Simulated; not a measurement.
The elements of this relaxed trial crystal are hidden behind letters.

```
lattice vectors (Å)
   2.7805   -9.7241    0.0000
   2.7805    9.7241    0.0000
   0.0000    0.0000    3.4257
fractional positions
X 0.7122 0.2878 0.5000
X 0.2878 0.7122 0.5000
Z 0.5000 0.5000 0.0000
Z 0.8882 0.1118 0.5000
Z 0.1118 0.8882 0.5000
Q 0.0000 0.0000 0.0000
```

Theory: DFT PBE, scalar-relativistic, plane waves, PAW. Plane waves to 420 eV, an 8×8×12 mesh through Γ for the 6-atom cell and 0.10 eV Gaussian smearing; no spin polarisation.

* Space group: Cmmm (No. 65)
* Conventional cell: a = 5.561 Å, b = 19.448 Å, c = 3.426 Å
* Volume per atom: 30.87 Å³
* Density: 2.11 g/cm³
* Formation energy: +0.24 eV/atom
* Gap on the 8×8×12 mesh of the 6-atom cell: 0 eV (a metal)

Energies are uncorrected and count from the elements' standard states at the same level.

Problem. X is an s-block element of period 2, Z is an s-block element of period 4 and Q is a d-block element of period 5. Which elements are they?

Solution. X = Li, Z = Ca, Q = Ru, so the formula is Li2Ca3Ru. Density times volume gives a mean mass of 2.11 × 30.87/1.6605 = 39.2 u per atom, and this set has 39.2 u. Among the elements that the hints allow, noble gases aside, only these give it. Li has 2 Li at 3.15 Å, 3 Ca at 3.40–3.42 Å and 2 Li at 3.43 Å; Ca on a site of symmetry mmm has 2 Ru at 2.78 Å and 2 Ca at 3.43 Å; Ru is surrounded by 6 Ca at 2.77–2.78 Å and 2 Ru at 3.43 Å; 1 more site not described.

Symmetry constrained the relaxation, so the result can be a saddle point.

Wall times with 6 atoms in the input, where recorded: PBE single point (2 runs), 5.8 to 46 s each; PBE cell relaxation (3 runs), 34 s to 6 min each. They ran on one thread of Intel Xeon Platinum 8259CL (Skylake/Cascade Lake). Launch command: `dft run input.yaml --threads 1 --pin off --max-ram 2560MiB --backend cpu --events-out ev --progress --plain --runs-dir out`. Each time covers all that its run computed. The hosts were shared, and the program was a development build.
